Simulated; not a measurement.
## What a change of settings does to a run on Li₃Sb

The cell was built from the D03 type and relaxed in the same program, and has space group Fm-3m; it needn't be a known or the stable phase.

First run: DFT, PBE, PAW with the program's default frozen-core files, scalar-relativistic.

Command: `dft run input.yaml --threads 1 --pin off --max-ram 3072MiB --backend cpu --events-out ev --progress --plain --runs-dir out` The run took 30 s on 1 thread of Arm Neoverse V1, with other jobs on the host.

```yaml
crystal:
  lattice:
    - [0.0, 3.2749127912, 3.2749127912]
    - [3.2749127912, 0.0, 3.2749127912]
    - [3.2749127912, 3.2749127912, 0.0]
  atoms:
    - { symbol: Sb, position: [0.0, 0.0, 0.0] }
    - { symbol: Li, position: [0.5, 0.5, 0.5] }
    - { symbol: Li, position: [0.25, 0.25, 0.25] }
    - { symbol: Li, position: [0.75, 0.75, 0.75] }
kpoints:
  mp_grid: { grid: [11, 11, 11] }
  band_path:
    path:
      - [0.0, 0.0, 0.0]
      - [0.5, 0.0, 0.5]
      - [0.625, 0.25, 0.625]
      - [0.375, 0.375, 0.75]
      - [0.0, 0.0, 0.0]
      - [0.5, 0.5, 0.5]
      - [0.5, 0.25, 0.75]
      - [0.5, 0.0, 0.5]
    npoints: 14
scf:
  occupations: { method: fermi_dirac, width: 0.05 }
hamiltonian:
  xc: pbe
  pseudopotentials: { kind: paw }
output:
  forces: true
  stress: true
  eigenvalues: true
  efg: { contact_densities: true }
  populations: true
  bader: true
  dos: { projected: true, de: 0.2, e_range: [-14, 8] }
  write_density: true
  write_potential: true
  elf: true
  volumetric_format: npy
```

Result: converged; pressure 0.00 GPa; gap on the k mesh 0.75 eV (the mesh can miss the band edges); 6 SCF iterations.

No spin–orbit coupling, which matters for the heavy atoms here.

A second input differs as follows:

```diff
@@ -24,4 +24,5 @@
 scf:
   occupations: { method: fermi_dirac, width: 0.05 }
+  max_iter: 60
 hamiltonian:
   xc: pbe
@@ -33,9 +34,6 @@
   efg: { contact_densities: true }
   populations: true
-  bader: true
-  dos: { projected: true, de: 0.2, e_range: [-14, 8] }
-  write_density: true
-  write_potential: true
-  elf: true
-  volumetric_format: npy
+magnetization:
+  spin_polarized: true
+  initial_magnetization: 7
```

Question: Does the change harm the result?

Answer: Not here: the run converged; energy at zero smearing 0.0 meV/atom from the first run; pressure 0.00 GPa; moment 0.00 μB; 14 SCF iterations, so the odd setting did no harm in this case.
